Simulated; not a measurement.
HgTe2 under pressure

These are results of DFT PBE, scalar-relativistic, plane waves, PAW, not measurements. Cutoff 420 eV, 10×10×8 k-points (Γ-centred), Fermi-Dirac smearing of 0.15 eV. No spin polarisation. Phonons by linear response, acoustic sum rule imposed.

The cell, relaxed at this level:
Space group C2/m (No. 12). a = 6.412 Å, b = 6.456 Å, c = 6.126 Å, α = 90.00°, β = 119.11°, γ = 90.00°
| atom | site | symmetry | x | y | z |
| --- | --- | --- | --- | --- | --- |
| Hg | 2a | 2/m | 0.0000 | 0.0000 | 0.0000 |
| Te | 4i | m | 0.4855 | 0.0000 | 0.2486 |

Its imaginary modes show that this cell, built by swapping an element in a database structure, isn't a minimum of the energy. In a metal, frequencies and elastic constants depend on the k mesh and the smearing, soft modes and shear constants most. Spin–orbit coupling is left out, which matters for heavy elements.

Problem. The cell is relaxed again at 8 and 25 GPa. How do volume, gap and optical modes at Γ (cm⁻¹, counted from the lowest optical one; a degenerate one stands once) change?

Solution.
|  | 0 GPa | 8 GPa | 25 GPa |
| --- | --- | --- | --- |
| V/V0 | 1.000 | 0.706 | 0.578 |
| gap (eV) | 0.00 | 0.00 | 0.00 |
| mode 1 | 40i | 39 | 95 |
| mode 2 | 21i | 52 | 95 |
| mode 3 | 50 | 75 | 96 |
| mode 4 | 83 | 91 | 96 |
| mode 5 | 127 | 119 | 125 |
| mode 6 | 169 | 125 | 144 |

Time and hardware: 3 timed runs behind this (PBE phonon) needed 4.4 to 4.6 min of wall time each, on 2 threads of Arm Neoverse V1. Launch command: `dft run input.yaml --threads 2 --pin off --max-ram 6144MiB --backend cpu --events-out ev --progress --plain --runs-dir out`. The hosts were shared, and the program was a development build.
